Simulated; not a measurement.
Level of theory: DFT PBE, scalar-relativistic, plane waves, PAW. All cells share a 420 eV cutoff and Γ-centred k meshes spaced at most about 0.3 Å⁻¹ (2π included). No spin polarisation.

All energies are static (0 K, no zero-point motion).

Compare these two cells of Sn₅Se₃S₂, each relaxed at this level.

A.

```
CELL_PARAMETERS angstrom
2.11346 1.22020 17.24669
-2.11346 1.22020 17.24669
0.00000 -2.44041 17.24669
ATOMIC_POSITIONS crystal
Sn 0.60321 0.60321 0.60321
Sn 0.20106 0.20106 0.20106
Sn 0.79893 0.79893 0.79893
Sn 0.39679 0.39679 0.39679
Sn 0.00000 0.00000 0.00000
Se 0.90209 0.90209 0.90209
Se 0.50000 0.50000 0.50000
Se 0.09791 0.09791 0.09791
S 0.30154 0.30154 0.30154
S 0.69846 0.69846 0.69846
```

B.

```
CELL_PARAMETERS angstrom
2.11366 1.22032 17.24400
-2.11366 1.22032 17.24400
0.00000 -2.44064 17.24400
ATOMIC_POSITIONS crystal
Sn 0.09786 0.09786 0.09786
Sn 0.70109 0.70109 0.70109
Sn 0.29891 0.29891 0.29891
Sn 0.90214 0.90214 0.90214
Sn 0.50000 0.50000 0.50000
Se 0.00000 0.00000 0.00000
Se 0.20106 0.20106 0.20106
Se 0.79894 0.79894 0.79894
S 0.39950 0.39950 0.39950
S 0.60050 0.60050 0.60050
```

Question: Which placement of the atoms is lower in energy, and by how much?

Answer: They are level within the accuracy (under 1 meV/atom apart). The two share one framework of sites and differ in which element sits where. A has Se and S ordered on rock salt sites, space group R-3m (No. 166), 26.7 Å³/atom and a gap of 0.23 eV on its mesh; B has Se and S ordered on rock salt sites, space group R-3m (No. 166), 26.7 Å³/atom and a gap of 0.23 eV. Counting S or Se atoms around Sn (for each partner element, those within 1.25 times its shortest distance or 1.15 times the sum of covalent radii, where it is the nearest in units of that sum or under 1.3; the shortest distance is added where it exceeds 1.18 times the sum of covalent radii; a slash parts the counts of unlike sites), A has Sn 6/6 from 2.9 Å and B has Sn 6. In A, Sn on a site of symmetry 3m has 3 S at 2.94 Å and 3 Se at 3.02 Å; Se on a site of symmetry 3m is surrounded by 6 Sn at 3.02 Å; S has 6 Sn at 2.94 Å; 3 more sites not described. In B, Sn on a site of symmetry 3m is surrounded by 3 S at 2.94 Å and 3 Se at 3.02 Å; Se on a site of symmetry -3m has 6 Sn at 3.02 Å; around S lie 6 Sn at 2.94 Å; 3 more sites not described. Both come from invented guesses. Shaken at random and relaxed again, A came back.

Kohn–Sham gaps at this level usually fall short of measured ones. Cells without such a test can be saddle points.
